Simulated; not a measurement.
# Relaxing magnesium (bcc)

These are results of DFT, LDA (PW92), plane waves (420 eV) with PAW, scalar-relativistic, not measurements. (PAW data from PBE, frozen cores regenerated.)

k-point mesh 12×12×12, Fermi-Dirac smearing 0.1 eV, no spin polarisation. Cell and atoms relax.

Starting structure:

```
CELL_PARAMETERS angstrom
-1.79765 1.79765 1.79765
1.79765 -1.79765 1.79765
1.79765 1.79765 -1.79765
ATOMIC_POSITIONS crystal
Mg 0.00000 0.00000 0.00000
```

Task: The pressure at the start is -2.4 GPa. By how much does the volume change?

Result: From 23.24 to 21.59 Å³ per atom, -7.1 %. The final cell has a = 3.508 Å.

Task: How much energy does the relaxation gain?

Result: 13.5 meV per atom.

The run behind this took 2.1 s on 2 threads of Arm Neoverse V2. The host was shared with other jobs. The program was a development build.
